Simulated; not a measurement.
Structures of Tl₃Rh: which is lowest?

Plane-wave DFT with scalar-relativistic PAW potentials, cutoff 420 eV, Γ-centred meshes chosen by cell and gap, Gaussian smearing with energies taken to zero width. Every cell was relaxed (cell and atoms) in a run of its own, within the symmetry of its start. Functional: PBE.

Relaxed structures (starts from databases or built by putting these elements on another compound's sites):
A. P6_3/mmc, 8 atoms in the computed cell, a = 4.995 Å, c = 9.132 Å; sites (symmetry × multiplicity) Tl -6m2 × 2 + 3m. × 4, Rh -6m2 × 2; start: built
B. Pm-3n, 8 atoms in the computed cell, a = 5.733 Å; sites (symmetry × multiplicity) Tl -4m.2 × 6, Rh m-3. × 2; start: built

Problem. Rank them by energy. Could pressure change the order?

Solution.
| structure | group | E − E(lowest) (meV/atom) | V (Å³/atom) | gap on mesh (eV) |
| --- | --- | --- | --- | --- |
| A | P6_3/mmc | 0.0 | 24.67 | 0.00 |
| B | Pm-3n | 157 | 23.56 | 0.00 |

A is lowest, 157 meV/atom under B. B is denser by 1.11 Å³/atom, so pressure favours it: ΔE/ΔV, with ΔE in eV and 1 eV/Å³ = 160.2 GPa, gives about 23 GPa for equal enthalpy if both cells were rigid; at such pressures compression changes ΔV much, so this is a scale only. Other structures may lie lower than all of these, and vibrations aren't counted.

Spin-orbit coupling is left out, which matters for the bands of heavy elements. For Tl, Pb and Bi spin-orbit coupling shifts energies too.

Timing: of two timed runs behind this (PBE cell relaxation; inputs of 8 atoms), the shorter needed 84 s of wall time and the longer 4 min, on one thread of Arm Neoverse V2. Launch command: `dft run input.yaml --threads 1 --pin off --max-ram 2560MiB --backend cpu --events-out ev --progress --plain --runs-dir out`. The hosts were shared with other jobs. The program was a development build.
